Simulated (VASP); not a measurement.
The system is Ga2AsP.

```xyz
16
Lattice="-2.8005 -5.6009 2.8005 2.8005 2.8005 5.6009 -5.6009 5.6009 0.0000" Properties=species:S:1:pos:R:3 pbc="T T T"
Ga    0.0000    0.0000    0.0000
Ga   -2.8005    2.8005    0.0000
Ga   -2.8005    0.0000    2.8005
Ga    0.0000    2.8005    2.8005
Ga    0.0000    0.0000    5.6009
Ga   -5.6009    2.8005    2.8005
Ga   -2.8005    5.6009    2.8005
Ga   -2.8005    2.8005    5.6009
P    -1.4002    1.4002    1.4002
P    -1.4002   -1.4002    4.2007
P    -4.2007    4.2007    1.4002
P    -4.2007    1.4002    4.2007
As    1.4002    1.4002    4.2007
As   -1.4002    4.2007    4.2007
As   -1.4002    1.4002    7.0011
As   -4.2007    4.2007    7.0011
```

The cell comes from a database or a generator and needn't be the stable form of this composition.

```yaml
Program: VASP 6.6.1
Task: relaxation of cell and atoms
Functional: PBEsol
Potentials_or_basis: VASP PAW PBE potentials, release 64 (Ga_d, P, As)
Cutoff: 600 eV
k_mesh: 2 × 2 × 1
Occupations: gaussian, width 0.02 eV
Spin: no spin polarisation
```

At the start: pressure -0.9 GPa; volume 21.96 Å³/atom.

Problem. Where does the relaxation end?

Solution. Over 20 steps the energy falls by 35.0 meV/atom and the volume is 21.59 Å³/atom (-1.7 %); space group Cm (No. 8, to 0.05 Å).

The path:
```tsv
step	energy change (eV)	largest force (eV/Å)	pressure (GPa)	volume (Å³)
1	0.0000	0.8511	-0.91	351.40
2	-0.3894	0.6562	0.50	344.82
3	-0.3917	0.6709	0.66	344.23
4	-0.5313	0.2735	-0.12	346.67
5	-0.5409	0.2551	-0.37	347.51
6	-0.5554	0.1076	0.06	345.20
7	-0.5554	0.1075	0.06	345.24
8	-0.5591	0.0427	0.08	345.11
9	-0.5592	0.0486	0.08	345.09
10	-0.5598	0.0281	-0.03	345.66
11	-0.5598	0.0260	-0.10	345.97
12	-0.5602	0.0234	-0.08	345.85
13	-0.5604	0.0269	-0.06	345.73
14	-0.5605	0.0345	-0.02	345.51
15	-0.5605	0.0305	-0.04	345.63
16	-0.5607	0.0079	0.03	345.28
17	-0.5607	0.0073	0.01	345.31
18	-0.5607	0.0077	0.03	345.30
19	-0.5607	0.0073	0.02	345.31
20	-0.5608	0.0049	0.01	345.39
```

Final structure:
```
Ga P As
1.0
    -2.66684   -5.60094    2.63611
     2.78099    2.78099    5.34555
    -5.86824    5.86822    0.00001
Ga P As
8 4 4
Direct
  0.01080 0.01130 0.00272
  0.01080 0.01130 0.50272
  0.49666 0.25918 0.37415
  0.99282 0.49320 0.24818
  0.50700 0.74514 0.12677
  0.49666 0.25918 0.87415
  0.99282 0.49320 0.74818
  0.50700 0.74514 0.62677
  0.12487 0.18852 0.28123
  0.62089 0.43141 0.15521
  0.12487 0.18852 0.78123
  0.62089 0.43141 0.65521
  0.12145 0.68232 0.03035
  0.12145 0.68232 0.53035
  0.62551 0.93893 0.40639
  0.62551 0.93893 0.90639
```

Caveat: the k mesh is coarse (spacing up to 0.83 Å⁻¹), so the values aren't converged; the PAW data sets were made with another functional, which shifts forces and pressure a little.

Time and hardware: the PBEsol cell relaxation behind this (16 atoms in its input) took 15 min of wall time on 8 MPI ranks of Intel Xeon Platinum 8259CL (Skylake/Cascade Lake). Launch command: `mpirun -np 8 vasp_std > vasp.out`. The host was shared with other jobs.
